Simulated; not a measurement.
## Is this Te3Pb4Se structure stable?

The cell was found from a structure generator's guess, not taken from experiment.

Computed with DFT PBE, scalar-relativistic, plane waves, PAW. Plane waves to 420 eV, a 6×6×6 mesh through Γ for the 8-atom cell and 0.01 eV Gaussian smearing; no spin polarisation.

```
Te Pb Se
1.0
     6.49175    0.00000    0.00000
     0.00000    6.49175    0.00000
     0.00000    0.00000    6.49175
Te Pb Se
3 4 1
Direct
  0.50000 0.00000 0.00000
  0.00000 0.00000 0.50000
  0.00000 0.50000 0.00000
  0.00000 0.50000 0.50000
  0.50000 0.50000 0.00000
  0.00000 0.00000 0.00000
  0.50000 0.00000 0.50000
  0.50000 0.50000 0.50000
```

Formation energies are uncorrected and refer to the elements' standard structures at the same level.

Task: These tests were run: energy against the elements; elastic tensor. What do they show?

Result:

| test | result |
| --- | --- |
| energy against the elements | −0.425 eV/atom |
| elastic tensor | least eigenvalue 15 GPa |

It fails none of these tests. Other phases of the system weren't compared here, so this isn't yet thermodynamic stability. Phonons away from Γ weren't computed.

These runs have no spin–orbit coupling, which can matter for Pb and Te. The reference forms of Se and Te are held partly by dispersion forces, which this level lacks. The run for the elastic tensor used a 6×6×6 k mesh.

Wall-clock times with 8 atoms in the input, where recorded: PBE single point, 12 s; PBE cell relaxation (2 runs), 64 s to 2.7 min each; PBE elastic-constant run, 4.8 min. They ran on one thread of Arm Neoverse V1. Launch command: `dft run input.yaml --threads 1 --pin off --max-ram 2560MiB --backend cpu --events-out ev --progress --plain --runs-dir out`. This isn't a like-for-like benchmark. The hosts were shared, and the program was a development build.
